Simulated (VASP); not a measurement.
# Settings for HF: molecular dynamics at constant energy

HF, molecule in box, 2 atoms in the cell. PBE, molecular dynamics; PAW potentials F, H (PBE set). VASP 6.6.1.

Wanted: spread of the conserved energy within 0.5 meV/atom.

Ensemble: NVE; Starting temperature (K): 600; Hydrogen mass (amu): natural.

POSCAR:
```
HF
1.0
   10.0000000000      0.0000000000      0.0000000000
    0.0000000000     10.0000000000      0.0000000000
    0.0000000000      0.0000000000     10.0000000000
F H
1 1
Direct
    0.4623000000      0.5165600000      0.4837600000
    0.5403000000      0.4876400000      0.5230400000
```

## Time step (fs)

| Time step (fs) | Spread of the conserved energy (meV/atom) | Time (s) |
|---|---|---|
| 3 | no result | 154 |
| 2 | 3.77 | 102 |
| 1.5 | 2.04 | 120 |
| 1 | 0.96 | 164 |
| 0.75 | 0.55 | 189 |
| 0.5 | 0.26 | 234 |
| 0.25 (reference) | 0.07 | 447 |

## Question

The rows run from the loosest to the tightest. For each series: choose the loosest value from which every tighter one stays within the tolerance.

## Answer

- Time step (fs): 0.5

## All choices together

| Input | Spread of the conserved energy (meV/atom) | Time (s) |
|---|---|---|
| chosen settings | 0.26 | 234 |
| reference settings throughout | 0.07 | 447 |

The tolerance is met.

## The input

INCAR:
```
SYSTEM = HF
  GGA = PE
  PREC = Normal
  ENCUT = 400
  EDIFF = 1E-6
  NELMIN = 4
  NELM = 60
  ALGO = Normal
  LREAL = Auto
  LASPH = .TRUE.
  ISMEAR = 0
  SIGMA = 0.05
  ISYM = 0
  LWAVE = .FALSE.
  LCHARG = .FALSE.
  IBRION = 0
  NSW = 80
  POTIM = 0.5
  TEBEG = 600
  MDALGO = 1
  ANDERSEN_PROB = 0.0
  ISIF = 0
  RANDOM_SEED = 521538 0 0
  NCORE = 4
```

KPOINTS:
```
k-points
0
Gamma
  1 1 1
```

Commands:
```
cat potpaw_PBE.64/F/POTCAR potpaw_PBE.64/H/POTCAR > POTCAR
mpirun -np 4 vasp_gam > vasp.out
```

Limits: 40 fs of 2 atoms are too short for converged averages; so short a run can't show a slow drift of the energy.

The chosen input took VASP 6.6.1 234 s on 4 cores (Intel Xeon Platinum 8259CL @ 2.50GHz (Skylake/Cascade Lake)), a shared host.
